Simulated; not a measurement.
# Mn (diamond type): a single-point run

Wanted: a converged single-point run for Mn (diamond type), and a check of what comes out. The structure is shown as the input types it.

Program: an electronic-structure code. Level of theory: DFT, PBE, norm-conserving pseudopotentials, the program's default files, scalar-relativistic. These are calculated values, not measurements.

1 further run of the same task is left out (set aside as unsound or not needed).

## Step 1: The system as given

Symmetry: Fd-3m, No. 227, cubic system. Conventional cell: a = 3.467 Å, b = 3.467 Å, c = 3.467 Å, α = 90.00°, β = 90.00°, γ = 90.00°. Mn (site symmetry -43m) is surrounded by 4 Mn at 1.50 Å.

Structure file:

```cif
data_structure
_symmetry_space_group_name_H-M 'P 1'
_symmetry_Int_Tables_number 1
_cell_length_a 2.4513
_cell_length_b 2.4513
_cell_length_c 2.4513
_cell_angle_alpha 60.000
_cell_angle_beta 60.000
_cell_angle_gamma 60.000
_cell_volume 10.41
loop_
_atom_site_label
_atom_site_type_symbol
_atom_site_fract_x
_atom_site_fract_y
_atom_site_fract_z
_atom_site_occupancy
Mn1 Mn 0.87500 0.87500 0.87500 1
Mn2 Mn 0.12500 0.12500 0.12500 1
```

## Step 2: The calculation

Contents of input.yaml:

```yaml
crystal:
  lattice:
    - [0.0, 1.73330725, 1.73330725]
    - [1.73330725, 0.0, 1.73330725]
    - [1.73330725, 1.73330725, 0.0]
  atoms:
    - { symbol: Mn, position: [-0.125, -0.125, -0.125], spin: 3.0 }
    - { symbol: Mn, position: [0.125, 0.125, 0.125], spin: 3.0 }
magnetization:
  spin_polarized: true
kpoints:
  mp_grid: { grid: [14, 14, 14] }
scf:
  occupations: { method: fermi_dirac, width: 0.1 }
  max_iter: 75
hamiltonian:
  xc: pbe
  pseudopotentials: { kind: nc }
output:
  forces: true
  stress: true
  eigenvalues: true
```

On the command line:

```bash
$ dft run input.yaml --threads 1 --pin off --max-ram 3072MiB --backend cpu --events-out ev --progress --plain --runs-dir out
```

Q: Will this input give a usable result? If not, why, and what should change?

The run converged and reported no error, with warnings (seeded moment not kept). It gives a pressure of 1402 GPa, which is large; a structure far from rest gives such values too, whatever the setting.

All distances are much too short, so cores begin to overlap. The shortest distance in the input is 1.50 Å, between atoms 1 (Mn) and 2 (Mn).

Remedy: use the intended lattice or bond lengths.

Of two timed runs behind this (inputs of 2 atoms), the shorter took 18 s of wall time and the longer 44 s, on one thread of Arm Neoverse V1. The hosts were shared with other jobs. The program was a development build.
